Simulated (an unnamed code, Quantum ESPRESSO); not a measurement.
# Complex bands of AlP, zinc blende type, lattice constant set to 5.265 Å, part 2 of 4

Aim: how fast states decay in the gap of AlP, zinc blende type, lattice constant set to 5.265 Å.

Quantum ESPRESSO 7.5; plane-wave DFT, LDA, GBRV ultrasoft pseudopotentials; cross-check by the unnamed code with PAW datasets.

So far. Step 2 (SCF with pw.x): The run needed 9 iterations to bring the estimated error under 1e-09 Ry.

The structure was built from a prototype and need not be the compound's stable phase.

## 3. Complex bands with pwcond.x

Level of this step: complex band structure by pwcond; plane-wave DFT, LDA, GBRV ultrasoft pseudopotentials (Quantum ESPRESSO).

ikind = 0 solves one period of the crystal for all kz, real and complex, at each energy and k across. ewind and epsproj trim the two-dimensional plane-wave basis; nz1 sets the subslabs.

The input, cbs.in:

```
&inputcond
  outdir = './out'
  prefixl = 'scf'
  band_file = 'cbs'
  ikind = 0
  ewind = 4.0
  epsproj = 1e-05
  nz1 = 7
  energy0 = 4.93
  denergy = -0.17
/
4
  0.00000000 0.00000000 1.00000000
  0.50000000 0.00000000 1.00000000
  0.50000000 0.50000000 1.00000000
  0.25000000 0.00000000 1.00000000
42
```

Run with:

```console
$ OMP_NUM_THREADS=1 mpirun -n 2 pwcond.x -in cbs.in > cbs.out
```

Output:

```text
[banner, memory and clock lines left out]
Program PWCOND v.7.5 starts

          URL

     ./out/scf.save/

     IMPORTANT: XC functional enforced from input :
     Exchange-correlation= PZ
                           (   1   1   0   0   0   0   0)
     Any further DFT definition will be discarded
     Please, verify this is what you really want

     Reading collected, re-writing distributed wavefunctions

===== INPUT FILE containing the left lead =====

     GEOMETRY:

     lattice parameter (alat)  =       7.0353  a.u.
     the volume                =     492.4495 (a.u.)^3
     the cross section         =      49.4954 (a.u.)^2
     l of the unit cell        =       1.4142 (alat)
     number of atoms/cell      =            4
     number of atomic types    =            2

     crystal axes: (cart. coord. in units of alat)
               a(1) = (  1.0000  0.0000  0.0000 )
               a(2) = (  0.0000  1.0000  0.0000 )
               a(3) = (  0.0000  0.0000  1.4142 )

   Cartesian axes

     site n.     atom                  positions (alat units)
          1        Al     tau(  1)=(  0.0000  0.0000  1.4142  )
          2        P      tau(  2)=(  0.5000  0.0000  0.3536  )
          3        Al     tau(  3)=(  0.5000  0.5000  0.7071  )
          4        P      tau(  4)=(  0.0000  0.5000  1.0607  )

     nr1s                      =           30
     nr2s                      =           30
     nr3s                      =           45
     nr1sx                     =           30
     nr2sx                     =           30
     nr3sx                     =           45
     nr1                       =           32
     nr2                       =           32
     nr3                       =           45
     nr1x                      =           32
     nr2x                      =           32
     nr3x                      =           45

 _______________________________
  Radii of nonlocal spheres:

     type       ibeta     ang. mom.          radius (alat units)
       Al         1         0                    0.2727
       Al         2         1                    0.2727
       Al         3         2                    0.2727
       P          1         0                    0.2139
       P          2         0                    0.2139
       P          3         1                    0.2139
       P          4         1                    0.2139
       P          5         2                    0.2139
       P          6         2                    0.2139
----- General information -----

----- Complex band structure calculation -----

     nrx                       =           30
     nry                       =           30
     nz1                       =            7

     energy0               =         4.9E+00
     denergy               =        -1.7E-01
     nenergy               =         42
     ecut2d                =         4.0E+01
     ewind                 =         4.0E+00
     epsproj               =         1.0E-05

     number of k_|| points=    4
                       cryst. coord.
        k(    1) = (   0.0000000   0.0000000), wk =   0.2500000
        k(    2) = (   0.5000000   0.0000000), wk =   0.2500000
        k(    3) = (   0.5000000   0.5000000), wk =   0.2500000
        k(    4) = (   0.2500000   0.0000000), wk =   0.2500000
----- Information about left lead -----

     nocros                   =            9
     noins                    =           45
     norb                     =           63
     norbf                    =           63
     nrz                      =           45

      iorb      type   ibeta   ang. mom.   m       position (alat)
        1        1       1        0        1   taunew(   1)=(  0.0000  0.0000  0.0000)
        2        1       2        1        1   taunew(   2)=(  0.0000  0.0000  0.0000)
        3        1       2        1        2   taunew(   3)=(  0.0000  0.0000  0.0000)
        4        1       2        1        3   taunew(   4)=(  0.0000  0.0000  0.0000)
        5        1       3        2        1   taunew(   5)=(  0.0000  0.0000  0.0000)
        6        1       3        2        2   taunew(   6)=(  0.0000  0.0000  0.0000)
        7        1       3        2        3   taunew(   7)=(  0.0000  0.0000  0.0000)
        8        1       3        2        4   taunew(   8)=(  0.0000  0.0000  0.0000)
        9        1       3        2        5   taunew(   9)=(  0.0000  0.0000  0.0000)
       10        2       1        0        1   taunew(  10)=(  0.5000  0.0000  0.3536)
       11        2       2        0        1   taunew(  11)=(  0.5000  0.0000  0.3536)
       12        2       3        1        1   taunew(  12)=(  0.5000  0.0000  0.3536)
       13        2       3        1        2   taunew(  13)=(  0.5000  0.0000  0.3536)
       14        2       3        1        3   taunew(  14)=(  0.5000  0.0000  0.3536)
       15        2       4        1        1   taunew(  15)=(  0.5000  0.0000  0.3536)
       16        2       4        1        2   taunew(  16)=(  0.5000  0.0000  0.3536)
       17        2       4        1        3   taunew(  17)=(  0.5000  0.0000  0.3536)
       18        2       5        2        1   taunew(  18)=(  0.5000  0.0000  0.3536)
       19        2       5        2        2   taunew(  19)=(  0.5000  0.0000  0.3536)
       20        2       5        2        3   taunew(  20)=(  0.5000  0.0000  0.3536)
       21        2       5        2        4   taunew(  21)=(  0.5000  0.0000  0.3536)
       22        2       5        2        5   taunew(  22)=(  0.5000  0.0000  0.3536)
       23        2       6        2        1   taunew(  23)=(  0.5000  0.0000  0.3536)
       24        2       6        2        2   taunew(  24)=(  0.5000  0.0000  0.3536)
       25        2       6        2        3   taunew(  25)=(  0.5000  0.0000  0.3536)
       26        2       6        2        4   taunew(  26)=(  0.5000  0.0000  0.3536)
       27        2       6        2        5   taunew(  27)=(  0.5000  0.0000  0.3536)
       28        1       1        0        1   taunew(  28)=(  0.5000  0.5000  0.7071)
       29        1       2        1        1   taunew(  29)=(  0.5000  0.5000  0.7071)
       30        1       2        1        2   taunew(  30)=(  0.5000  0.5000  0.7071)
       31        1       2        1        3   taunew(  31)=(  0.5000  0.5000  0.7071)
       32        1       3        2        1   taunew(  32)=(  0.5000  0.5000  0.7071)
       33        1       3        2        2   taunew(  33)=(  0.5000  0.5000  0.7071)
       34        1       3        2        3   taunew(  34)=(  0.5000  0.5000  0.7071)
       35        1       3        2        4   taunew(  35)=(  0.5000  0.5000  0.7071)
[...]
44        2       4        1        3   taunew(  44)=(  0.0000  0.5000  1.0607)
       45        2       5        2        1   taunew(  45)=(  0.0000  0.5000  1.0607)
       46        2       5        2        2   taunew(  46)=(  0.0000  0.5000  1.0607)
       47        2       5        2        3   taunew(  47)=(  0.0000  0.5000  1.0607)
       48        2       5        2        4   taunew(  48)=(  0.0000  0.5000  1.0607)
       49        2       5        2        5   taunew(  49)=(  0.0000  0.5000  1.0607)
       50        2       6        2        1   taunew(  50)=(  0.0000  0.5000  1.0607)
       51        2       6        2        2   taunew(  51)=(  0.0000  0.5000  1.0607)
       52        2       6        2        3   taunew(  52)=(  0.0000  0.5000  1.0607)
       53        2       6        2        4   taunew(  53)=(  0.0000  0.5000  1.0607)
       54        2       6        2        5   taunew(  54)=(  0.0000  0.5000  1.0607)
       55        1       1        0        1   taunew(  55)=(  0.0000  0.0000  1.4142)
       56        1       2        1        1   taunew(  56)=(  0.0000  0.0000  1.4142)
       57        1       2        1        2   taunew(  57)=(  0.0000  0.0000  1.4142)
       58        1       2        1        3   taunew(  58)=(  0.0000  0.0000  1.4142)
       59        1       3        2        1   taunew(  59)=(  0.0000  0.0000  1.4142)
       60        1       3        2        2   taunew(  60)=(  0.0000  0.0000  1.4142)
       61        1       3        2        3   taunew(  61)=(  0.0000  0.0000  1.4142)
       62        1       3        2        4   taunew(  62)=(  0.0000  0.0000  1.4142)
       63        1       3        2        5   taunew(  63)=(  0.0000  0.0000  1.4142)
    k slab    z(k)  z(k+1)     crossing(iorb=1,norb)
    1   0.0000 0.0314 0.0314   111111111000000000000000000000000000000000000000000000000000000
    2   0.0314 0.0629 0.0314   111111111000000000000000000000000000000000000000000000000000000
    3   0.0629 0.0943 0.0314   111111111000000000000000000000000000000000000000000000000000000
    4   0.0943 0.1257 0.0314   111111111000000000000000000000000000000000000000000000000000000
    5   0.1257 0.1571 0.0314   111111111111111111111111111000000000000000000000000000000000000
    6   0.1571 0.1886 0.0314   111111111111111111111111111000000000000000000000000000000000000
    7   0.1886 0.2200 0.0314   111111111111111111111111111000000000000000000000000000000000000
    8   0.2200 0.2514 0.0314   111111111111111111111111111000000000000000000000000000000000000
    9   0.2514 0.2828 0.0314   111111111111111111111111111000000000000000000000000000000000000
   10   0.2828 0.3143 0.0314   000000000111111111111111111000000000000000000000000000000000000
   11   0.3143 0.3457 0.0314   000000000111111111111111111000000000000000000000000000000000000
   12   0.3457 0.3771 0.0314   000000000111111111111111111000000000000000000000000000000000000
   13   0.3771 0.4086 0.0314   000000000111111111111111111000000000000000000000000000000000000
   14   0.4086 0.4400 0.0314   000000000111111111111111111111111111000000000000000000000000000
   15   0.4400 0.4714 0.0314   000000000111111111111111111111111111000000000000000000000000000
   16   0.4714 0.5028 0.0314   000000000111111111111111111111111111000000000000000000000000000
   17   0.5028 0.5343 0.0314   000000000111111111111111111111111111000000000000000000000000000
   18   0.5343 0.5657 0.0314   000000000111111111111111111111111111000000000000000000000000000
   19   0.5657 0.5971 0.0314   000000000111111111111111111111111111000000000000000000000000000
   20   0.5971 0.6285 0.0314   000000000000000000000000000111111111000000000000000000000000000
   21   0.6285 0.6600 0.0314   000000000000000000000000000111111111000000000000000000000000000
   22   0.6600 0.6914 0.0314   000000000000000000000000000111111111000000000000000000000000000
   23   0.6914 0.7228 0.0314   000000000000000000000000000111111111000000000000000000000000000
   24   0.7228 0.7542 0.0314   000000000000000000000000000111111111000000000000000000000000000
   25   0.7542 0.7857 0.0314   000000000000000000000000000111111111000000000000000000000000000
   26   0.7857 0.8171 0.0314   000000000000000000000000000111111111000000000000000000000000000
   27   0.8171 0.8485 0.0314   000000000000000000000000000111111111111111111111111111000000000
   28   0.8485 0.8800 0.0314   000000000000000000000000000111111111111111111111111111000000000
   29   0.8800 0.9114 0.0314   000000000000000000000000000111111111111111111111111111000000000
   30   0.9114 0.9428 0.0314   000000000000000000000000000111111111111111111111111111000000000
   31   0.9428 0.9742 0.0314   000000000000000000000000000111111111111111111111111111000000000
   32   0.9742 1.0057 0.0314   000000000000000000000000000111111111111111111111111111000000000
   33   1.0057 1.0371 0.0314   000000000000000000000000000000000000111111111111111111000000000
   34   1.0371 1.0685 0.0314   000000000000000000000000000000000000111111111111111111000000000
   35   1.0685 1.0999 0.0314   000000000000000000000000000000000000111111111111111111000000000
   36   1.0999 1.1314 0.0314   000000000000000000000000000000000000111111111111111111000000000
   37   1.1314 1.1628 0.0314   000000000000000000000000000000000000111111111111111111111111111
   38   1.1628 1.1942 0.0314   000000000000000000000000000000000000111111111111111111111111111
   39   1.1942 1.2257 0.0314   000000000000000000000000000000000000111111111111111111111111111
   40   1.2257 1.2571 0.0314   000000000000000000000000000000000000111111111111111111111111111
   41   1.2571 1.2885 0.0314   000000000000000000000000000000000000111111111111111111111111111
   42   1.2885 1.3199 0.0314   000000000000000000000000000000000000000000000000000000111111111
   43   1.3199 1.3514 0.0314   000000000000000000000000000000000000000000000000000000111111111
   44   1.3514 1.3828 0.0314   000000000000000000000000000000000000000000000000000000111111111
   45   1.3828 1.4142 0.0314   000000000000000000000000000000000000000000000000000000111111111
 ngper, shell number =          161          25
 ngper, n2d =          161         116
---  E-Ef =    4.9300000  k =    0.0000000   0.0000000
---  ie =          1  ik =          1
 Nchannels of the left tip =            4
 Right moving states:
   k1(2pi/a)   k2(2pi/a)   E-Ef (eV)
   0.1499239   0.0000000   4.9300000
   0.1499239   0.0000000   4.9300000
   0.2242880   0.0000000   4.9300000
  -0.3708160  -0.0000000   4.9300000
 Left moving states:
   k1(2pi/a)   k2(2pi/a)   E-Ef (eV)
  -0.1499239   0.0000000   4.9300000
  -0.1499239   0.0000000   4.9300000
  -0.2242880   0.0000000   4.9300000
   0.3708160   0.0000000   4.9300000

---  E-Ef =    4.7600000  k =    0.0000000   0.0000000
---  ie =          2  ik =          1
 Nchannels of the left tip =            4
 Right moving states:
   k1(2pi/a)   k2(2pi/a)   E-Ef (eV)
   0.1052749   0.0000000   4.7600000
   0.1052749   0.0000000   4.7600000
   0.1931042   0.0000000   4.7600000
  -0.3981567  -0.0000000   4.7600000
 Left moving states:
   k1(2pi/a)   k2(2pi/a)   E-Ef (eV)
  -0.1052749   0.0000000   4.7600000
  -0.1052749   0.0000000   4.7600000
  -0.1931042   0.0000000   4.7600000
   0.3981567   0.0000000   4.7600000
[... further energies and points left out ...]
---  E-Ef =   -1.8700000  k =    0.2500000   0.0000000
---  ie =         41  ik =          4
 Nchannels of the left tip =            2
 Right moving states:
   k1(2pi/a)   k2(2pi/a)   E-Ef (eV)
   0.1652664   0.0000000  -1.8700000
   0.4203405   0.0000000  -1.8700000
 Left moving states:
   k1(2pi/a)   k2(2pi/a)   E-Ef (eV)
  -0.1652664   0.0000000  -1.8700000
  -0.4203405  -0.0000000  -1.8700000

---  E-Ef =   -2.0400000  k =    0.2500000   0.0000000
---  ie =         42  ik =          4
 Nchannels of the left tip =            1
 Right moving states:
   k1(2pi/a)   k2(2pi/a)   E-Ef (eV)
   0.3955284   0.0000000  -2.0400000
 Left moving states:
   k1(2pi/a)   k2(2pi/a)   E-Ef (eV)
  -0.3955284  -0.0000000  -2.0400000

Note: The following floating-point exceptions are signalling: IEEE_UNDERFLOW_FLAG IEEE_DENORMAL
Note: The following floating-point exceptions are signalling: IEEE_UNDERFLOW_FLAG IEEE_DENORMAL
```

Hardware: 2 MPI ranks of Intel Xeon Platinum 8488C (Sapphire Rapids), shared host.

This step gave:

* peak of the smallest κ at the zone centre: 0.197 Å⁻¹
* energy of the peak at the zone centre: 0.85 eV
* peak of the smallest κ at (1/2, 0): 0.243 Å⁻¹
* peak of the smallest κ at (1/4, 0): 0.263 Å⁻¹

K across = (0, 0) in the cell's reciprocal vectors; values within 0.0025 1/Å of each other count once, columns are sorted by size at each energy, a dash where no further value was kept. Table of Im kz of the slowest decaying states by energy, zero at the highest filled level of the SCF mesh:

| energy (eV) | decay 1 (Å⁻¹) | decay 2 (Å⁻¹) | decay 3 (Å⁻¹) |
| --- | --- | --- | --- |
| -2.04 | 0.756 | 1.08 | 1.74 |
| -1.87 | 0.735 | 1.06 | 1.73 |
| -1.53 | 0.692 | 1.01 | 1.7 |
| -1.36 | 0.67 | 0.988 | 1.69 |
| -1.02 | 0.624 | 0.939 | 1.66 |
| -0.85 | 0.6 | 0.914 | 1.64 |
| -0.68 | 0.575 | 0.888 | 1.63 |
| -0.34 | 0.522 | 0.834 | 1.60 |
| -0.17 | 0.494 | 0.805 | 1.59 |
| 0.00 | 0.009 | 0.464 | 0.775 |
| 0.17 | 0.099 | 0.145 | 0.431 |
| 0.34 | 0.136 | 0.198 | 0.396 |
| 0.68 | 0.182 | 0.263 | 0.313 |
| 0.85 | 0.197 | 0.26 | 0.284 |
| 1.02 | 0.191 | 0.209 | 0.301 |
| 1.36 | 0.226 | 0.325 | 0.477 |
| 1.53 | 0.232 | 0.332 | 0.427 |
| 1.87 | 0.237 | 0.309 | 0.341 |
| 2.04 | 0.232 | 0.237 | 0.342 |
| 2.21 | 0.116 | 0.235 | 0.341 |
| 2.55 | 0.227 | 0.335 | 1.33 |
| 2.72 | 0.22 | 0.329 | 1.31 |
| 3.06 | 0.2 | 0.312 | 1.28 |
| 3.23 | 0.186 | 0.3 | 1.26 |
| 3.57 | 0.147 | 0.27 | 1.22 |
| 3.74 | 0.119 | 0.251 | 1.2 |
| 3.91 | 0.075 | 0.229 | 1.18 |
| 4.25 | 0.166 | 1.14 | 1.31 |
| 4.42 | 0.005 | 0.119 | 1.12 |
| 4.76 | 0.136 | 1.08 | 1.26 |
| 4.93 | 0.186 | 1.05 | 1.25 |

K across = (0, 0) in the cell's reciprocal vectors. Table of Re kz of states that move upwards by energy, zero at the highest filled level of the SCF mesh:

| energy (eV) | channel 1 (Å⁻¹) | channel 2 (Å⁻¹) | channel 3 (Å⁻¹) | channel 4 (Å⁻¹) |
| --- | --- | --- | --- | --- |
| -2.04 | -0.448 | 0.358 | 0.358 | - |
| -1.70 | -0.394 | 0.512 | 0.512 | - |
| -1.53 | -0.367 | 0.576 | 0.576 | - |
| -1.19 | -0.502 | -0.502 | -0.311 | - |
| -0.85 | -0.394 | -0.394 | -0.252 | - |
| -0.68 | -0.341 | -0.341 | -0.221 | - |
| -0.34 | -0.225 | -0.225 | -0.149 | - |
| -0.17 | -0.154 | -0.154 | -0.103 | - |
| 0.00 | - | - | - | - |
| 0.17 | - | - | - | - |
| 0.51 | - | - | - | - |
| 0.68 | - | - | - | - |
| 1.02 | - | - | - | - |
| 1.36 | 0.167 | - | - | - |
| 1.53 | 0.248 | - | - | - |
| 1.87 | 0.367 | - | - | - |
| 2.21 | 0.464 | - | - | - |
| 2.38 | 0.160 | 0.509 | - | - |
| 2.72 | 0.315 | 0.596 | - | - |
| 3.06 | -0.513 | 0.411 | - | - |
| 3.23 | -0.471 | 0.450 | - | - |
| 3.57 | -0.388 | 0.518 | - | - |
| 3.74 | -0.345 | 0.549 | - | - |
| 4.08 | -0.587 | -0.253 | 0.0615 | - |
| 4.42 | -0.532 | - | - | - |
| 4.59 | -0.504 | 0.0205 | 0.0206 | 0.195 |
| 4.93 | -0.443 | 0.179 | 0.179 | 0.268 |

K across = (1/2, 0) in the cell's reciprocal vectors; values within 0.0025 1/Å of each other count once, columns are sorted by size at each energy, a dash where no further value was kept. Im kz of the slowest decaying states against energy, zero at the highest filled level of the SCF mesh:

| energy (eV) | decay 1 (Å⁻¹) | decay 2 (Å⁻¹) | decay 3 (Å⁻¹) |
| --- | --- | --- | --- |
| -2.04 | 0.833 | 1.22 | 2.03 |
| -1.87 | 0.787 | 1.20 | 2.02 |
| -1.70 | 0.735 | 1.18 | 2.01 |
| -1.53 | 0.675 | 1.16 | 2.00 |
| -1.36 | 0.599 | 1.14 | 1.99 |
| -1.02 | 0.307 | 1.10 | 1.96 |
| -0.85 | 1.08 | 1.95 | - |
| -0.68 | 0.099 | 0.389 | 1.06 |
| -0.51 | 0.137 | 0.484 | 1.04 |
| -0.34 | 0.163 | 0.536 | 1.02 |
| -0.17 | 0.184 | 0.57 | 0.998 |
| 0.00 | 0.2 | 0.592 | 0.976 |
| 0.17 | 0.213 | 0.607 | 0.954 |
| 0.34 | 0.223 | 0.617 | 0.932 |
| 0.68 | 0.237 | 0.626 | 0.885 |
| 0.85 | 0.241 | 0.626 | 0.862 |
| 1.02 | 0.243 | 0.624 | 0.837 |
| 1.19 | 0.243 | 0.62 | 0.812 |
| 1.36 | 0.242 | 0.614 | 0.786 |
| 1.53 | 0.238 | 0.607 | 0.759 |
| 1.70 | 0.233 | 0.598 | 0.732 |
| 1.87 | 0.226 | 0.588 | 0.703 |
| 2.04 | 0.216 | 0.577 | 0.674 |
| 2.21 | 0.204 | 0.564 | 0.643 |
| 2.55 | 0.167 | 0.534 | 0.575 |
| 2.72 | 0.14 | 0.518 | 0.538 |
| 2.89 | 0.1 | 0.498 | 1.66 |
| 3.06 | 0.453 | 0.479 | 1.64 |
| 3.23 | 0.402 | 0.458 | 1.63 |
| 3.40 | 0.34 | 0.434 | 1.61 |
| 3.57 | 0.255 | 0.408 | 1.60 |
| 3.74 | 0.034 | 0.38 | 1.58 |
| 3.91 | 0.115 | 0.348 | 1.57 |
| 4.25 | 0.143 | 0.27 | 1.53 |
| 4.42 | 0.125 | 0.219 | 1.52 |
| 4.59 | 0.075 | 0.15 | 1.50 |
| 4.76 | 0.074 | 1.49 | 2.24 |
| 4.93 | 0.176 | 1.47 | 2.23 |

K across = (1/2, 1/2) in the cell's reciprocal vectors; values within 0.0025 1/Å of each other count once, columns are sorted by size at each energy, a dash where no further value was kept. The Im kz of the slowest decaying states by energy, zero at the highest filled level of the SCF mesh:

| energy (eV) | decay 1 (Å⁻¹) | decay 2 (Å⁻¹) | decay 3 (Å⁻¹) |
| --- | --- | --- | --- |
| -2.04 | 0.173 | 0.179 | 2.08 |
| -1.87 | 0.205 | 0.208 | 2.07 |
| -1.53 | 0.242 | 0.247 | 2.05 |
| -1.36 | 0.252 | 0.261 | 2.04 |
| -1.02 | 0.262 | 0.281 | 2.01 |
| -0.85 | 0.263 | 0.287 | 2 |
| -0.68 | 0.261 | 0.291 | 1.99 |
| -0.34 | 0.252 | 0.294 | 1.96 |
| -0.17 | 0.245 | 0.293 | 1.95 |
| 0.00 | 0.235 | 0.291 | 1.94 |
| 0.17 | 0.223 | 0.288 | 1.93 |
| 0.34 | 0.209 | 0.282 | 1.91 |
| 0.68 | 0.17 | 0.268 | 1.89 |
| 0.85 | 0.143 | 0.258 | 1.87 |
| 1.02 | 0.106 | 0.247 | 1.86 |
| 1.36 | 0.218 | 1.83 | 2.00 |
| 1.53 | 0.199 | 1.82 | 1.99 |
| 1.87 | 0.15 | 1.79 | 1.96 |
| 2.04 | 0.115 | 1.78 | 1.95 |
| 2.21 | 0.058 | 1.76 | 1.94 |
| 2.55 | 1.74 | 1.92 | 2.01 |
| 2.72 | 1.72 | 1.91 | 1.99 |
| 3.06 | 1.69 | 1.89 | 1.96 |
| 3.23 | 1.68 | 1.88 | 1.95 |
| 3.57 | 1.65 | 1.85 | 1.92 |
| 3.74 | 1.63 | 1.84 | 1.9 |
| 3.91 | 1.62 | 1.83 | 1.88 |
| 4.25 | 0.012 | 1.59 | 1.80 |
| 4.42 | 0.061 | 1.57 | 1.79 |
| 4.76 | 0.094 | 1.54 | 1.77 |
| 4.93 | 0.103 | 1.52 | 1.76 |

(Continued in part 3 of 4.)

[Logs are printed without paths, hosts, clocks, repeated set-up lines and the standing remarks that a program may print on its own settings, such as how far it seeks lower states.]

[Hosts, paths, dates, database ids (printed as entryN), source tags and the programs' standing remarks are cut or masked in the printed files.]

[Maps of the electrostatic potential energy from the unnamed code leave out the sawtooth potential of an applied field or a dipole correction, so their vacuum need not be flat; planar profiles and work functions include it.]
